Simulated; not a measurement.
Start of a relaxation of Mo3W:

```
Mo W
1.0
     1.59000   -2.25000    0.00000
     1.59000    2.25000    0.00000
     0.00000    0.00000    8.99000
Mo W
3 1
Cartesian
  1.5900 0.0000 2.2475
  0.0000 0.0000 4.4950
  1.5900 0.0000 6.7425
  0.0000 0.0000 0.0000
```

These are results of DFT PBE, scalar-relativistic, plane waves, PAW, not measurements. Cutoff 420 eV, Gaussian smearing, Γ-centred meshes. Cell and atoms relax first on a coarse mesh, the cell is then made exact in the group found at 0.06 to 0.08 Å, and last on a converged mesh; the steps can't lower the symmetry of their start. No spin polarisation.

A guess keeps its type if space group and coordination stay and the shape of the cell changes little (axis ratios within about 15 %, angles within 6°); the volume may change.

Task: Does this structure survive the relaxation?

Result: It keeps its type. The symmetry stays Cmmm (No. 65). The volume per atom shrinks by 1.2 %, from 16.1 to 15.9 Å³. The shortest distance goes from 2.75 Å (Mo–W and Mo–Mo) to 2.74 Å (Mo–Mo). Counting neighbours within 15 % of an atom's shortest distance, the start has Mo 8, W 8 and the end Mo 8, W 8.

The last run used a 14×14×4 mesh (in the run's order of axes) for its 4-atom cell and Gaussian smearing of 0.10 eV. Spin–orbit coupling, which can matter for W, is left out. Symmetry constrained the relaxation, so the result can be a saddle point.

Wall time of the runs with 4 atoms in the input, where recorded: PBE single point, 12 s; PBE cell relaxation (2 runs), 16 to 98 s each. They ran on one thread of Arm Neoverse V2. Launch command: `dft run input.yaml --threads 1 --pin off --max-ram 2560MiB --backend cpu --events-out ev --progress --plain --runs-dir out`. The times give a sense of scale, and aren't a controlled comparison. The hosts were shared, and the program was a development build.
